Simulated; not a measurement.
# antiCdI2-structured Rb2Te

Method: PBE, scalar-relativistic; no spin polarisation; PAW, 420 eV, 8×8×6 k-mesh, Gaussian smearing of 0.05 eV; PAW files: the program's generated set soft_2.

```yaml
crystal:
  lattice:
    - [5.71466, 0.00000, 0.00000]
    - [-2.85733, 4.94904, 0.00000]
    - [0.00000, 0.00000, 6.10154]
  atoms:
    - { symbol: Rb, position: [0.33333, 0.66667, 0.23655] }
    - { symbol: Rb, position: [0.66667, 0.33333, 0.76345] }
    - { symbol: Te, position: [0.00000, 0.00000, 0.00000] }
```

This is a trial structure made by placing the elements on a prototype's sites, so it needn't be the stable form.

Cell and atoms are those of this level's equilibrium.

Path: Γ–M–K–Γ–A–L–H–A | L–M | H–K, with Γ = (0.000, 0.000, 0.000), M = (0.500, 0.000, 0.000), K = (0.333, 0.333, 0.000), A = (0.000, 0.000, 0.500), L = (0.500, 0.000, 0.500), H = (0.333, 0.333, 0.500) in reciprocal vectors of the calculation's cell.

Task: Is it a metal or an insulator, and if it has a gap, where are the band edges on this path?

Result: An insulator with a gap of 1.18 eV on the path, the valence band topping at K and the conduction band bottoming at Γ; the smallest direct gap is 1.47 eV.

Levels between -6 and 6 eV from the Fermi level at the path's named points:
| point | below E_F (eV) | above E_F (eV) |
| --- | --- | --- |
| Γ | -0.96 -0.88 -0.88 | 0.59 3.80 4.16 4.26 4.26 4.80 4.80 5.49 5.49 |
| M | -1.50 -0.81 -0.61 | 2.08 2.65 2.79 4.37 4.47 5.45 5.55 5.85 |
| K | -1.18 -1.18 -0.59 | 2.41 2.41 2.68 4.46 4.46 5.44 5.55 5.55 5.79 |
| A | -1.48 -0.87 -0.87 | 2.58 2.61 3.55 3.55 5.18 5.18 5.20 5.39 5.74 5.74 |
| L | -1.38 -0.95 -0.80 | 2.03 3.22 3.42 4.08 4.69 5.34 5.67 5.76 |
| H | -1.12 -1.12 -0.96 | 2.52 2.52 3.98 4.28 4.28 4.98 5.66 5.66 |

Formal charges Rb⁺, Te²⁻ balance and leave closed shells on every ion, so a band insulator is expected, and the gap is 1.18 eV.

Within 0.6 eV of the edges the projected states are 95 % Te 5p at the top of the valence band and 74 % Rb 5s at the bottom of the conduction band. The lowest excitation takes an electron from Te back to Rb, as in polar semiconductors.

Kohn–Sham gaps of semilocal functionals lie under measured ones, often by a third or more. Spin–orbit coupling, which matters for such heavy elements, is left out.

The PBE single point behind this (3 atoms in its input) took 37 s on 2 threads of AMD EPYC 7R43 (Zen 3), with a peak memory of 0.76 GiB. The command was `dft run input.yaml --threads 2 --pin off --max-ram 2662MiB --backend cpu --events-out ev --progress --plain --runs-dir out`. The host was shared, so the time is rough. The program was a development build.
